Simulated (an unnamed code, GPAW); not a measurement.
SbSCl: PBE in single-zeta orbitals, run from Python

These are simulated results from GPAW 26.7.0, not measurements. The cell was built from a prototype and was relaxed with r2SCAN in plane waves (unnamed code). It may be hypothetical. It is a single sheet, repeated along a and b, with vacuum along c. All runs are without spin polarisation.

The sheet's in-plane cell has a = 3.803 Å, b = 3.803 Å (γ = 120.0°), and its outermost atoms lie 3.42 Å apart along the normal. Around Sb lie 3 S at 2.67 Å and 3 Cl at 2.91 Å; around S lie 3 Sb at 2.67 Å; around Cl lie 3 Sb at 2.91 Å.

The basis is minimal: single zeta, one radial function for each shell that the log's basis lists. It describes the filled bands fairly and the empty ones poorly.

The script, run.py:

```python
import json
from ase import Atoms
from gpaw import GPAW, PW, FermiDirac

atoms = Atoms(['Sb', 'S', 'Cl'],
              cell=[[3.803492, 0.0, -0.0], [-1.901746, 3.293921, 0.0], [-0.0, 0.0, 30.039144]],
              scaled_positions=[[0.333333, 0.666667, 0.303855], [0.666667, 0.333333, 0.354489], [0.666667, 0.333333, 0.240484]],
              pbc=True)
calc = GPAW(mode='lcao', basis='sz(dzp)', h=0.2, xc='PBE', kpts={'size': (6, 6, 1), 'gamma': True},
            occupations=FermiDirac(0.02), maxiter=100, legacy_gpaw=True, txt='gpaw.txt')
atoms.calc = calc
res = {'energy': atoms.get_potential_energy(force_consistent=True)}
res['electrons'] = calc.get_number_of_electrons()
res['k'] = calc.get_ibz_k_points().tolist()
res['levels'] = [calc.get_eigenvalues(kpt=i).tolist() for i in range(len(res['k']))]
points = [[0.0, 0.0, 0.0], [0.5, 0.0, 0.0], [0.333333, 0.333333, 0.0], [-0.125, 0.25, 0.0], [0.0, 0.5, 0.0], [0.0, 0.25, 0.0]]
bands = calc.fixed_density(kpts=points, symmetry='off', txt='bands.txt')
res['points'] = [bands.get_eigenvalues(kpt=i).tolist() for i in range(len(points))]
json.dump(res, open('results.json', 'w'))
print('free energy (eV):', round(res['energy'], 5))
```

Command: `python run.py`.

The log gpaw.txt, trimmed of paths, versions and times, then the last line on the terminal. An iter line gives the energy in eV and the logarithms of the changes of orbitals (plane waves alone) and density (c: converged):

```
___ ___ ___ _ _ _
 |   |   |_  | | | |

 | | | | | . | | | |

 |__ |  _|___|_____|  26.7.0
 |___|_|

Input parameters:
  basis: sz(dzp)
  h: 0.2
  kpts: {gamma: True,
         size: (6, 6, 1)}
  maxiter: 100
  mode: lcao
  occupations: {fixmagmom: False,
                name: fermi-dirac,
                width: 0.02}
  xc: PBE

System changes: positions, numbers, cell, pbc, initial_charges, initial_magmoms

Initialize ...

species:
  Sb:
    name:    Antimony
    Z:       51.0
    valence: 15
    core:    36
    charge:  0.0  # [|e|]
    compensation charges:
      type: gauss
      rc: 0.36  # [Å]
      lmax: 2
    cutoffs:
      filter: 2.23  # [Å]
      core: 2.23  # [Å]
    projectors
    | kind |    occ | energy [eV] | rcut [Å] |

    |------|--------|-------------|----------|

    |   5s |  2.000 |     -12.815 |    1.154 |

    |   5p |  3.000 |      -4.830 |    1.233 |

    |   4d | 10.000 |     -33.514 |    1.196 |

    |    s |        |      14.396 |    1.154 |

    |    p |        |      22.381 |    1.233 |

    |    d |        |      -6.303 |    1.196 |

    LCAO basis set for Sb:
      Name: sz(dzp)
      Number of radial functions: 3
      Number of spherical harmonics: 9
        l=0, rc=6.6250 Bohr: 5s-sz confined orbital
        l=1, rc=8.6719 Bohr: 5p-sz confined orbital
        l=2, rc=3.7656 Bohr: 4d-sz confined orbital
      Number of RI-basis functions 0

  S:
    name:    Sulfur
    Z:       16.0
    valence: 6
    core:    10
    charge:  0.0  # [|e|]
    compensation charges:
      type: gauss
      rc: 0.24  # [Å]
      lmax: 2
    cutoffs:
      filter: 1.77  # [Å]
      core: 1.66  # [Å]
    projectors
    | kind |    occ | energy [eV] | rcut [Å] |

    |------|--------|-------------|----------|

    |   3s |  2.000 |     -17.254 |    0.974 |

    |   3p |  4.000 |      -7.008 |    0.979 |

    |    s |        |       9.957 |    0.974 |

    |    p |        |      20.203 |    0.979 |

    |    d |        |       0.000 |    0.900 |

    LCAO basis set for S:
      Name: sz(dzp)
      Number of radial functions: 2
      Number of spherical harmonics: 4
        l=0, rc=5.5156 Bohr: 3s-sz confined orbital
        l=1, rc=6.9375 Bohr: 3p-sz confined orbital
      Number of RI-basis functions 0

  Cl:
    name:    Chlorine
    Z:       17.0
    valence: 7
    core:    10
    charge:  0.0  # [|e|]
    compensation charges:
      type: gauss
      rc: 0.25  # [Å]
      lmax: 2
    cutoffs:
      filter: 1.40  # [Å]
      core: 1.49  # [Å]
    projectors
    | kind |    occ | energy [eV] | rcut [Å] |

    |------|--------|-------------|----------|

    |   3s |  2.000 |     -20.689 |    0.794 |

    |   3p |  5.000 |      -8.594 |    0.794 |

    |    s |        |       6.523 |    0.794 |

    |    p |        |      18.617 |    0.794 |

    |    d |        |       0.000 |    0.794 |

    LCAO basis set for Cl:
      Name: sz(dzp)
      Number of radial functions: 2
      Number of spherical harmonics: 4
        l=0, rc=5.1719 Bohr: 3s-sz confined orbital
        l=1, rc=6.2656 Bohr: 3p-sz confined orbital
      Number of RI-basis functions 0

Reference energy: -199694.127541  # eV

Spin-paired calculation

Convergence criteria:
 Maximum [total energy] change in last 3 cyles: 0.0005 eV / valence electron
 Maximum integral of absolute [dens]ity change: 0.0001 electrons / valence electron
 Maximum integral of absolute [eigenst]ate change: 4e-08 eV^2 / valence electron
 Maximum number of scf [iter]ations: 100
 (Square brackets indicate name in SCF output, whereas a 'c' in
 the SCF output indicates the quantity has converged.)

Symmetries present (total): 1

  ( 1  0  0)
  ( 0  1  0)
  ( 0  0  1)

36 k-points: 6 x 6 x 1 Monkhorst-Pack grid + [1/12,1/12,0.000000]
20 k-points in the irreducible part of the Brillouin zone
       k-points in crystal coordinates                weights
   0:     0.00000000    0.00000000    0.00000000          1/36
   1:     0.00000000    0.16666667    0.00000000          2/36
   2:     0.00000000    0.33333333    0.00000000          2/36
   3:     0.00000000    0.50000000    0.00000000          1/36
   4:     0.16666667   -0.33333333    0.00000000          2/36
   5:     0.16666667   -0.16666667    0.00000000          2/36
   6:     0.16666667    0.00000000    0.00000000          2/36
   7:     0.16666667    0.16666667    0.00000000          2/36
   8:     0.16666667    0.33333333    0.00000000          2/36
   9:     0.16666667    0.50000000    0.00000000          2/36
          ...
  19:     0.50000000    0.50000000    0.00000000          1/36

Wave functions: LCAO
  Diagonalizer: Serial LAPACK
  Atomic Correction: dense with blas
  Data-type: complex

Occupation numbers: Fermi-Dirac:
  width: 0.0200  # eV

Eigensolver
   LCAO using direct dense diagonalizer

Densities:
  Coarse grid: 16*16*152 grid
  Fine grid: 32*32*304 grid
  Total Charge: 0.000000

Density mixing:
  Method: separate
  Backend: msr1
  Linear mixing parameter: 0.05
  old densities: 10
  Width of damping distribution: 1.1
  Damping of long wavelength oscillations: 20

Hamiltonian:
  XC and Coulomb potentials evaluated on a 32*32*304 grid
  Using the PBE Exchange-Correlation functional
  Interpolation: tri-quintic (5. degree polynomial)
  Poisson solver: FastPoissonSolver using
    Stencil: 8*3+1=25 point O(h^6) finite-difference Laplacian
    FFT axes: [np.int64(0), np.int64(1), np.int64(2)]
    FST axes: []

XC parameters: PBE with 2 nearest neighbor stencil

Total number of cores used: 1

Number of atoms: 3
Number of atomic orbitals: 17
Number of bands in calculation: 17
Number of valence electrons: 28
Bands to converge: occupied
Positions:
   0 Sb    -0.000002    2.195948    9.127544    ( 0.0000,  0.0000,  0.0000)
   1 S      1.901748    1.097973   10.648546    ( 0.0000,  0.0000,  0.0000)
   2 Cl     1.901748    1.097973    7.223934    ( 0.0000,  0.0000,  0.0000)

Unit cell:
           periodic     x           y           z      points  spacing
  1. axis:    yes    3.803492    0.000000   -0.000000    16     0.2059
  2. axis:    yes   -1.901746    3.293921    0.000000    16     0.2059
  3. axis:    yes   -0.000000    0.000000   30.039144   152     0.1976

  Lengths:   3.803492   3.803492  30.039144
  Angles:   90.000000  90.000000 119.999998

Effective grid spacing dv^(1/3) = 0.2131

iter:   1    -9.287783        c
iter:   2    -8.922433        c -1.12
iter:   3    -7.892419        c -1.17
iter:   4    -8.016034        c -1.64
iter:   5    -7.754717        c -1.49
iter:   6    -7.758716        c -2.15
iter:   7    -7.738651        c -2.07
iter:   8    -7.737945        c -2.76
iter:   9    -7.737809c       c -3.13
iter:  10    -7.737809c       c -4.68c

Converged after 10 iterations.

Energy contributions relative to reference atoms: (reference = -199694.127541)

Kinetic:       +103.951366
Potential:      -95.004400
External:        +0.000000
XC:             -17.063729
Entropy (-ST):   -0.000000
Local:           +0.378954
SIC:             +0.000000
--------------------------
Free energy:     -7.737809
Extrapolated:    -7.737809

Showing only first 2 kpts
 Kpt  Band  Eigenvalues  Occupancy
  0    12     -5.42103    2.00000
  0    13     -4.98470    2.00000
  0    14     -2.50972    0.00000
  0    15     -1.89379    0.00000

  1    12     -5.52727    2.00000
  1    13     -4.58786    2.00000
  1    14     -2.30897    0.00000
  1    15     -1.55436    0.00000

Fermi level: -3.06750

Gap: 2.051 eV
Transition (v -> c):
  (s=0, k=4, n=13, [0.17, -0.33, 0.00]) -> (s=0, k=0, n=14, [0.00, 0.00, 0.00])
Direct/indirect transitions are different
Direct gap: 2.279 eV
Transition at: (s=0, k=5, n=13, [0.17, -0.17, 0.00])

free energy (eV): -7.73781
```

The gap in the log is over the mesh alone; results.json adds the listed points. PBE in single-zeta orbitals gives a gap of 2.00 eV. On the same cell, plane-wave PBE (unnamed code, 12×12×1 k points and the special points) gives a gap of 1.66 eV and r2SCAN a gap of 1.84 eV; on shared hosts these took about 21 and 51 core-seconds on the 3-atom cell. Spin-orbit coupling, left out in all these runs, can cut or reorder the gap by tenths of an eV, up to about 1 eV with Pb or Bi.

No spin-orbit coupling is included; it can move band edges with weight on the heavy atoms by tenths of an eV.
